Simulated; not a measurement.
A trial cell of RbAl2O3, before relaxation:

Space group P6/mmm (No. 191). a = 4.745 Å, b = 4.745 Å, c = 2.476 Å, α = 90.00°, β = 90.00°, γ = 120.00°
| atom | site | symmetry | x | y | z |
| --- | --- | --- | --- | --- | --- |
| Rb | 1b | 6/mmm | 0.0000 | 0.0000 | 0.5000 |
| Al | 2d | -6m2 | 0.3333 | 0.6667 | 0.5000 |
| O | 3f | mmm | 0.5000 | 0.5000 | 0.0000 |

All numbers below come from an electronic-structure code, DFT PBE, scalar-relativistic, plane waves, PAW. Cutoff 420 eV, Gaussian smearing, Γ-centred meshes. Cell and atoms relax first on a coarse mesh and then on a finer one. In between, the cell is made exact in the group found at 0.06 Å. In metals the finer mesh still leaves noise of several meV/atom or more. The steps can't lower the symmetry of their start. No spin polarisation.

A guess keeps its type if space group and coordination stay and the shape of the cell changes little (axis ratios within about 15 %, angles within 6°); the volume may change.

Problem. Does it keep its structure type, or change into something else?

Solution. It keeps its type. The symmetry stays P6/mmm (No. 191). The volume per atom grows by 53.1 %, from 8.0 to 12.3 Å³. The shortest distance goes from 1.85 Å (Al–O) to 2.12 Å (Al–O). The ratio c/a of the conventional cell changes by a factor of 0.96. Counting neighbours within 15 % of an atom's shortest distance, the start has Al 6, O 4, Rb 20 and the end Al 6, O 4, Rb 20.

Energies over the elements count from the elements' standard structures at the same level (O₂ as a molecule), with no fitted energy shifts.

Problem. At what energy does it end?

Solution. −1.61 eV/atom. Whether it is stable depends on the other phases of the system, which aren't compared here.

The last run used a 9×9×14 mesh (in the run's order of axes) for its 6-atom cell and Gaussian smearing of 0.10 eV. An odd number of electrons in the primitive cell allows no gap without spin; a larger cell or a magnetic state could open one. A structure relaxed within its symmetry needn't be a true minimum.

Wall-clock times with 6 atoms in the input, where recorded: PBE single point, 4.7 s; PBE cell relaxation (2 runs), 60 to 84 s each. They ran on one thread of Arm Neoverse N1. Launch command: `dft run input.yaml --threads 1 --pin off --max-ram 2048MiB --backend cpu --events-out ev --progress --plain --runs-dir out`. The times give a sense of scale, and aren't a controlled comparison. The hosts were shared, so the times are rough. The program was a development build.
